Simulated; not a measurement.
# Co, omega (AlB2-type): geometry optimisation

Theory: DFT, PBEsol, plane waves (420 eV) with PAW, scalar-relativistic. The PAW files were generated under PBE, with cores re-solved for the functional.

k-point mesh 9×9×13, Fermi-Dirac smearing 0.1 eV, no spin polarisation. Cell and atoms relax.

Starting structure:

```yaml
crystal:
  lattice:
    - [3.9701439143, 0.0, 0.0]
    - [-1.9850719572, 3.4382454865, 0.0]
    - [0.0, 0.0, 2.4336982195]
  atoms:
    - { symbol: Co, position: [0.0, 0.0, 0.0] }
    - { symbol: Co, position: [0.3333333333, 0.6666666667, 0.5] }
    - { symbol: Co, position: [0.6666666667, 0.3333333333, 0.5] }
hamiltonian:
  xc: pbesol
  pseudopotentials:
    kind: paw
    paw:
      Co: "pseudopotentials/Co.paw"
basis:
  ecutwfc: 420
  fft_grid_basis: typed
kpoints:
  mp_grid: { grid: [9, 9, 13], shift: [0, 0, 0] }
magnetization:
  spin_polarized: false
scf:
  occupations: { method: fermi_dirac, width: 0.1 }
relax:
  max_steps: 60
  f_tol: 0.01
  cell: {}
```

**Question.** What cell does the relaxation end in?

**Answer.** P6/mmm with a = 3.855 Å, c = 2.361 Å (c/a = 0.612); 10.13 Å³ per atom against 11.07 at the start (-8.5 %).

**Question.** How much energy does the relaxation gain?

**Answer.** 63.0 meV per atom.

Path of the relaxation (the plane waves are chosen anew near the end, which can shift the energy a little):

| step | E − E(final) (meV/atom) | V (Å³/atom) | P (GPa) | max force (eV/Å) |
| --- | --- | --- | --- | --- |
| 0 | 62.96 | 11.074 | -19.60 | 0.000 |
| 1 | 10.08 | 10.496 | -8.83 | 0.000 |
| 2 | -0.48 | 10.066 | 1.79 | 0.000 |
| 3 | -0.76 | 10.132 | 0.00 | 0.000 |
| 4 | 0.00 | 10.132 | -0.08 | 0.000 |
| 5 | 0.00 | 10.129 | 0.00 | 0.000 |
| 6 | 0.00 | 10.129 | 0.00 | 0.000 |

Spin polarisation is off here; a magnetic state may lie lower.

Run time: the PBEsol relaxation behind this (3 atoms in its input) took 14 s of wall time on 2 threads of Arm Neoverse V1. The host was shared, and the program was a development build.
